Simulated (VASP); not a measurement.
# SiNi: the relaxed cell at several levels of theory

Which functional gives which lattice for SiNi? The starting structure is a computed structure from the Materials Project. The first relaxation on each setting starts from this cell expanded by 3 % in volume.

Calculated with VASP 6.6.1; Kohn-Sham DFT with plane waves and PAW; PBEsol, LDA, PBE, PBEsol + D3(BJ), r2SCAN, PBEsol+U (Ni d 6.2 eV), LDA+U (Ni d 6.2 eV) and r2SCAN + rVV10.

### 1. The starting structure

Symmetry: Pmmn, No. 59, orthorhombic system. The conventional cell has a = 2.943 Å, b = 3.280 Å, c = 4.677 Å, α = 90.00°, β = 90.00°, γ = 90.00°. Ni has 6 Si at 2.34 to 2.37 Å nearest. Nearest to Si lie 6 Ni at 2.34 to 2.37 Å. Farther neighbours are not listed.

Coordinates:

```xyz
4
Lattice="2.9428 0.0000 0.0000 0.0000 3.2803 0.0000 0.0000 0.0000 4.6774" Properties=species:S:1:pos:R:3 pbc="T T T"
Ni    1.4714    1.6402    1.6020
Ni    0.0000    0.0000    3.0754
Si    1.4714    1.6402    3.9438
Si    0.0000    0.0000    0.7337
```

### 2. Relaxation with PBEsol

PBEsol restores the gradient expansion of exchange and is tuned for the cells of solids. This run starts from the cell of an earlier relaxation, which isn't shown; the restart sets up the plane waves anew.

The input, INCAR:

```
SYSTEM = SiNi
PREC = Accurate
ENCUT = 450
EDIFF = 1E-06
NELM = 100
ISMEAR = 0
SIGMA = 0.05
LREAL = .FALSE.
ALGO = Normal
GGA = PS
NBANDS = 22
ISPIN = 2
MAGMOM = 1 -1 0 0
LASPH = .TRUE.
LMAXMIX = 4
LORBIT = 11
LWAVE = .FALSE.
LCHARG = .FALSE.
KPAR = 8
IBRION = 2
NSW = 50
ISIF = 3
EDIFFG = -0.006
```

The input, POSCAR:

```
SiNi
1.0
    2.9410805636      0.0000000000      0.0000000000
    0.0000000000      3.2843103860      0.0000000000
    0.0000000000      0.0000000000      4.6796652644
Ni Si
2 2
Direct
    0.5000000000      0.5000000000      0.3430110135
    0.0000000000      0.0000000000      0.6569889865
    0.5000000000      0.5000000000      0.8419820028
    0.0000000000      0.0000000000      0.1580179972
```

The input, KPOINTS:

```
Automatic mesh
0
Gamma
12 10 8
0 0 0
```

The projector-augmented-wave data sets are Ni and Si (PBE family, release 64).

Command:

```sh
mpirun -np 8 vasp_std
```

What it wrote:

```text
[banner, memory and clock lines left out]
running    8 mpi-ranks, on    1 nodes
 distrk:  each k-point on    1 cores,    8 groups
 distr:  one band on    1 cores,    1 groups

 POSCAR found type information on POSCAR NiSi
 POSCAR found :  2 types and       4 ions
|                                                                             |
|           W    W    AA    RRRRR   N    N  II  N    N   GGGG   !!!           |
|           W    W   A  A   R    R  NN   N  II  NN   N  G    G  !!!           |
|           W    W  A    A  R    R  N N  N  II  N N  N  G       !!!           |
|           W WW W  AAAAAA  RRRRR   N  N N  II  N  N N  G  GGG   !            |
|           WW  WW  A    A  R   R   N   NN  II  N   NN  G    G                |
|           W    W  A    A  R    R  N    N  II  N    N   GGGG   !!!           |
|                                                                             |
|     For optimal performance we recommend to set                             |
|       NCORE = 2 up to number-of-cores-per-socket                            |
|     NCORE specifies how many cores store one orbital (NPAR=cpu/NCORE).      |
|     This setting can greatly improve the performance of VASP for DFT.       |
|     The default, NCORE=1 might be grossly inefficient on modern             |
|     multi-core architectures or massively parallel machines. Do your        |
|     Unfortunately you need to use the default for GW and RPA                |
|     calculations (for HF NCORE is supported but not extensively tested      |
|     yet).                                                                   |
|                                                                             |

|                                                                             |
|               ----> ADVICE to this user running VASP <----                  |
|                                                                             |
|     You enforced a specific xc type in the INCAR file but a different       |
|     [... a line on the potential file left out ...]
|     I HOPE YOU KNOW WHAT YOU ARE DOING!                                     |
|                                                                             |

 LDA part: xc-table for (Slater+PW92), standard interpolation
 POSCAR, INCAR and KPOINTS ok, starting setup
 FFT: planning ... GRIDC
 FFT: planning ... GRID_SOFT
 FFT: planning ... GRID
 WAVECAR not read
 entering main loop
       N       E                     dE             d eps       ncg     rms          rms(c)
DAV:   1     0.131603647741E+03    0.13160E+03   -0.11173E+04 18504   0.135E+03
DAV:   2    -0.222908331863E+02   -0.15389E+03   -0.14507E+03 18768   0.271E+02
DAV:   3    -0.294570982601E+02   -0.71663E+01   -0.69941E+01 22226   0.701E+01
DAV:   4    -0.296146276072E+02   -0.15753E+00   -0.15734E+00 21112   0.954E+00
DAV:   5    -0.296194717784E+02   -0.48442E-02   -0.48436E-02 22854   0.176E+00    0.217E+01
DAV:   6    -0.350115215880E+02   -0.53920E+01   -0.64257E+01 21648   0.152E+02    0.275E+01
DAV:   7    -0.260024460694E+02    0.90091E+01   -0.22725E+01 21314   0.956E+01    0.421E+00
DAV:   8    -0.260096018252E+02   -0.71558E-02   -0.20476E+00 28014   0.152E+01    0.246E+00
DAV:   9    -0.259657699350E+02    0.43832E-01   -0.18475E-01 25008   0.625E+00    0.538E-01
DAV:  10    -0.259655859236E+02    0.18401E-03   -0.75574E-03 26562   0.139E+00    0.307E-01
DAV:  11    -0.259651147494E+02    0.47117E-03   -0.47975E-04 26274   0.236E-01    0.168E-01
DAV:  12    -0.259650345391E+02    0.80210E-04   -0.13363E-04 28196   0.196E-01    0.644E-02
DAV:  13    -0.259650316635E+02    0.28756E-05   -0.15394E-05 21992   0.409E-02    0.228E-02
DAV:  14    -0.259650292883E+02    0.23752E-05   -0.23209E-06 16014   0.238E-02    0.127E-02
DAV:  15    -0.259650279005E+02    0.13877E-05   -0.21087E-06 14852   0.163E-02    0.315E-03
DAV:  16    -0.259650278157E+02    0.84841E-07   -0.84930E-07 11232   0.786E-03
   1 F= -.25965028E+02 E0= -.25964566E+02  d E =-.259650E+02  mag=    -0.0000
 curvature:   0.00 expect dE= 0.000E+00 dE for cont linesearch  0.000E+00
 trial: gam= 0.00000 g(F)=  0.134E-05 g(S)=  0.316E-06 ort = 0.000E+00 (trialstep = 0.100E+01)
 search vector abs. value=  0.166E-05
 reached required accuracy - stopping structural energy minimisation
```

Wall time 24 s (8 MPI ranks of Intel Xeon 6975P-C (Granite Rapids), shared host); peak memory 2.8 GiB.

The logs omit lines about the potential files and the build; timing stands in the text.

From OUTCAR (step 2):

```text
ion  position               nearest neighbor table
   1  0.500  0.500  0.343-   3 2.34   3 2.34   4 2.37   4 2.37   4 2.37   4 2.37   2 2.65   2 2.65
                             2 2.65   2 2.65
   2  0.000  0.000  0.657-   4 2.34   4 2.34   3 2.37   3 2.37   3 2.37   3 2.37   1 2.65   1 2.65
                             1 2.65   1 2.65
   3  0.500  0.500  0.842-   1 2.34   1 2.34   2 2.37   2 2.37   2 2.37   2 2.37   4 2.65   4 2.65
                             4 2.65   4 2.65
   4  0.000  0.000  0.158-   2 2.34   2 2.34   1 2.37   1 2.37   1 2.37   1 2.37   3 2.65   3 2.65
                             3 2.65   3 2.65

  LATTYP: Found a simple orthorhombic cell.
 ALAT       =     2.9410805636
 B/A-ratio  =     1.1167019451
 C/A-ratio  =     1.5911380743

 Subroutine GETGRP returns: Found  8 space group operations
 (whereof  4 operations were pure point group operations)

The static configuration has the point symmetry C_2v.
 The point group associated with its full space group is D_2h.

 Found    210 irreducible k-points:

   k-points           NKPTS =    210   k-points in BZ     NKDIM =    210   number of bands    NBANDS=     22

   dimension x,y,z NGX =    20 NGY =   24 NGZ =   32
   dimension x,y,z NGXF=    40 NGYF=   48 NGZF=   64

   ENCUT  =  450.0 eV  33.07 Ry    5.75 a.u.   5.09  5.68  8.09*2*pi/ulx,y,z

   NELECT =      28.0000    total number of electrons

 k-points in reciprocal lattice and weights: Automatic mesh
   0.00000000  0.00000000  0.00000000       0.001
   0.08333333  0.00000000  0.00000000       0.002
   0.16666667  0.00000000  0.00000000       0.002
   0.25000000  0.00000000  0.00000000       0.002
   0.33333333  0.00000000  0.00000000       0.002
   0.41666667  0.00000000  0.00000000       0.002
   0.50000000  0.00000000  0.00000000       0.001
   0.00000000  0.10000000  0.00000000       0.002
   0.08333333  0.10000000  0.00000000       0.004
[...]
0.41666667  0.50000000  0.50000000       0.002
   0.50000000  0.50000000  0.50000000       0.001

 average (electrostatic) potential at core
       1 -80.3174       2 -80.3174       3 -78.1582       4 -78.1582

 E-fermi :  11.5767

 spin component 1
 k-point     1 :       0.0000    0.0000    0.0000
  band No.  band energies     occupation
    ...
     10       8.8853      1.00000
     11       9.2721      1.00000
     12       9.5629      1.00000
     13       9.5909      1.00000
     14      10.2496      1.00000
     15      12.9209      0.00000
     16      14.3536      0.00000
     17      16.8024      0.00000
     18      17.2255      0.00000
     19      18.9338      0.00000
    ...

 k-point     2 :       0.0833    0.0000    0.0000
  band No.  band energies     occupation
    ...
     10       9.0452      1.00000
     11       9.2168      1.00000
     12       9.3296      1.00000
     13       9.5670      1.00000
     14      10.6681      1.00000
     15      12.1357      0.00000
     16      14.4443      0.00000
     17      16.8990      0.00000
     18      18.1485      0.00000
     19      18.1609      0.00000
    ...

 k-point     3 :       0.1667    0.0000    0.0000
  band No.  band energies     occupation
    ...
     11       9.2083      1.00000
     12       9.3512      1.00000
     13       9.5817      1.00000
     14      11.0441      1.00000
     15      11.3675      1.00000
     16      14.6902      0.00000
     17      16.7361      0.00000
     18      17.1643      0.00000
     19      17.5566      0.00000
     20      19.9932      0.00000
    ...

 k-point     4 :       0.2500    0.0000    0.0000
  band No.  band energies     occupation
    ...
     10       8.6358      1.00000
     11       9.1901      1.00000
     12       9.2884      1.00000
     13       9.7268      1.00000
     14      10.4884      1.00000
     15      12.1590      0.00000
     16      15.0198      0.00000
     17      15.3588      0.00000
     18      16.2046      0.00000
     19      17.4651      0.00000
    ...

 k-point     5 :       0.3333    0.0000    0.0000
  band No.  band energies     occupation
    ...
     10       8.8313      1.00000
     11       9.0071      1.00000
     12       9.2732      1.00000
     13       9.8748      1.00000
     14      10.2613      1.00000
     15      13.0351      0.00000
     16      14.2668      0.00000
     17      14.5741      0.00000
     18      15.9474      0.00000
     19      17.2618      0.00000
    ...

 k-point     6 :       0.4167    0.0000    0.0000
  band No.  band energies     occupation
    ...
     10       8.9517      1.00000
     11       9.0146      1.00000
     12       9.1654      1.00000
     13       9.9699      1.00000
     14      10.1104      1.00000
     15      13.5821      0.00000
     16      13.7356      0.00000
     17      14.0098      0.00000
     18      16.2575      0.00000
     19      16.6817      0.00000
    ...

  Total       -0.0003180      0.0044527     -0.0025076      0.0000000      0.0000000      0.0000000
  in kB       -0.0112729      0.1578230     -0.0888803      0.0000000      0.0000000      0.0000000
  external PRESSURE =       0.0192233 kB  Pullay stress =       0.0000000 kB

  energy-cutoff  :      450.00
  volume of cell :       45.20
      direct lattice vectors                 reciprocal lattice vectors
     2.941080564  0.000000000  0.000000000     0.340011087  0.000000000  0.000000000
     0.000000000  3.284310386  0.000000000     0.000000000  0.304477922  0.000000000
     0.000000000  0.000000000  4.679665264     0.000000000  0.000000000  0.213690498

 POSITION                                       TOTAL-FORCE (eV/Angst)
 -----------------------------------------------------------------------------------
      1.47054      1.64216      1.60518         0.000000      0.000000     -0.002656
      0.00000      0.00000      3.07449         0.000000      0.000000      0.002656
      1.47054      1.64216      3.94019         0.000000      0.000000     -0.002624
      0.00000      0.00000      0.73947         0.000000      0.000000      0.002624
 -----------------------------------------------------------------------------------
    total drift:                               -0.000000      0.000000      0.000000

  FREE ENERGIE OF THE ION-ELECTRON SYSTEM (eV)
  ---------------------------------------------------
  free  energy   TOTEN  =       -25.9650278157 eV

  energy  without entropy=      -25.9641040951  energy(sigma->0) =      -25.96456596

 reached required accuracy - stopping structural energy minimisation

 total charge
# of ion       s       p       d       tot
------------------------------------------
    1        0.489   0.633   8.480   9.601
    2        0.489   0.633   8.480   9.601
    3        0.747   0.867   0.000   1.614
    4        0.747   0.867   0.000   1.614
--------------------------------------------------
tot          2.471   3.000  16.959  22.431

 magnetization (x)
# of ion       s       p       d       tot
------------------------------------------
    1       -0.000  -0.000   0.000   0.000
    2        0.000   0.000  -0.000  -0.000
    3        0.000   0.000   0.000   0.000
    4       -0.000  -0.000   0.000  -0.000
--------------------------------------------------
tot          0.000   0.000   0.000   0.000

[... 1 further part left out ...]
```

The moments of the start collapse, so the state is non-magnetic; other starts or orders were not tried. The PAW data sets were made with PBE, which is usual practice but a small mismatch for other functionals. The run keeps the 8 symmetry operations of its start, so it cannot find a distortion of lower symmetry.

With PBEsol the relaxed cell holds 11.301 Å³ an atom, +0.11 % against the starting cell, with a = 2.941 Å, b = 3.284 Å and c = 4.680 Å. Pressures at 0.985 and 1.015 times this volume, from two more relaxations that aren't shown, give a bulk modulus of 189.7 GPa.

### 3. Relaxation with LDA

LDA, the lowest rung, knows the local density alone. This run starts from the cell of an earlier relaxation, which isn't shown; the restart sets up the plane waves anew.

Edit INCAR of step 2 so:

```diff
@@ -9,3 +9,3 @@
 ALGO = Normal
-GGA = PS
+GGA = CA
 NBANDS = 22
```

The input, POSCAR:

```
SiNi
1.0
    2.9220934710      0.0000000000      0.0000000000
    0.0000000000      3.2569240180      0.0000000000
    0.0000000000      0.0000000000      4.6383379093
Ni Si
2 2
Direct
    0.5000000000      0.5000000000      0.3428512407
    0.0000000000      0.0000000000      0.6571487593
    0.5000000000      0.5000000000      0.8407848661
    0.0000000000      0.0000000000      0.1592151339
```

KPOINTS is that of step 2.

Potentials, in the order of the species: Ni and Si (LDA family, release 64).

Command:

```sh
mpirun -np 8 vasp_std
```

What it wrote:

```text
[banner, memory and clock lines left out]
running    8 mpi-ranks, on    1 nodes
[...]
[... a notice as in an earlier step ...]

 LDA part: xc-table for (Slater(with rela. corr.)+CA(PZ))
 , standard interpolation
 POSCAR, INCAR and KPOINTS ok, starting setup
[...]
entering main loop
       N       E                     dE             d eps       ncg     rms          rms(c)
DAV:   1     0.132811749553E+03    0.13281E+03   -0.11238E+04 18528   0.137E+03
DAV:   2    -0.229504294139E+02   -0.15576E+03   -0.14699E+03 18750   0.275E+02
DAV:   3    -0.304183424802E+02   -0.74679E+01   -0.72891E+01 22280   0.720E+01
DAV:   4    -0.305912794202E+02   -0.17294E+00   -0.17272E+00 21122   0.101E+01
[...]
DAV:  13    -0.273191611510E+02    0.53436E-05   -0.20248E-05 26320   0.576E-02    0.229E-02
DAV:  14    -0.273191578351E+02    0.33159E-05   -0.33172E-06 19136   0.320E-02    0.958E-03
DAV:  15    -0.273191574429E+02    0.39218E-06   -0.19923E-06 14142   0.123E-02
   1 F= -.27319157E+02 E0= -.27318734E+02  d E =-.273192E+02  mag=     0.0000
[...]
reached required accuracy - stopping structural energy minimisation
```

Run time: 22 s. Hardware: 8 MPI ranks; peak memory 2.6 GiB; 2.5 min of CPU time.

OUTCAR, selected parts (step 3):

```text
  Total       -0.0003875      0.0064776     -0.0095935      0.0000000      0.0000000      0.0000000
  in kB       -0.0140637      0.2351026     -0.3481964      0.0000000      0.0000000      0.0000000
  external PRESSURE =      -0.0423859 kB  Pullay stress =       0.0000000 kB

 POSITION                                       TOTAL-FORCE (eV/Angst)
 -----------------------------------------------------------------------------------
      1.46105      1.62846      1.59026         0.000000      0.000000     -0.002334
      0.00000      0.00000      3.04808         0.000000      0.000000      0.002334
      1.46105      1.62846      3.89984         0.000000      0.000000     -0.001809
      0.00000      0.00000      0.73849         0.000000      0.000000      0.001809
 -----------------------------------------------------------------------------------
    total drift:                               -0.000000      0.000000      0.000000

  FREE ENERGIE OF THE ION-ELECTRON SYSTEM (eV)
  ---------------------------------------------------
  free  energy   TOTEN  =       -27.3191574429 eV

  energy  without entropy=      -27.3183095748  energy(sigma->0) =      -27.31873351

 magnetization (x)
# of ion       s       p       d       tot
------------------------------------------
    1        0.000   0.000   0.000   0.000
    2       -0.000  -0.000  -0.000  -0.000
    3        0.000   0.000   0.000   0.000
    4       -0.000  -0.000   0.000  -0.000
--------------------------------------------------
tot          0.000   0.000   0.000   0.000

[... 2 parts as in an earlier step ...]

[... 2 further parts left out ...]
[key lines of the parts left out:]
E-fermi :  11.9279
```

With LDA the relaxed cell holds 11.036 Å³ an atom, -2.24 % against the starting cell, with a = 2.922 Å, b = 3.257 Å and c = 4.638 Å. That is -2.34 % from PBEsol. Pressures at 0.985 and 1.015 times this volume, from two more relaxations that aren't shown, give a bulk modulus of 203.8 GPa.

(Continued in part 2 of 3.)

[Lines on the potential files, build, host, timing and source positions are cut from VASP's logs without a mark.]

[Logs are printed without paths, hosts, clocks, repeated set-up lines and the standing remarks that a program may print on its own settings, such as how far it seeks lower states.]

[Hosts, paths, dates, database ids (printed as entryN), source tags and the programs' standing remarks are cut or masked in the printed files.]
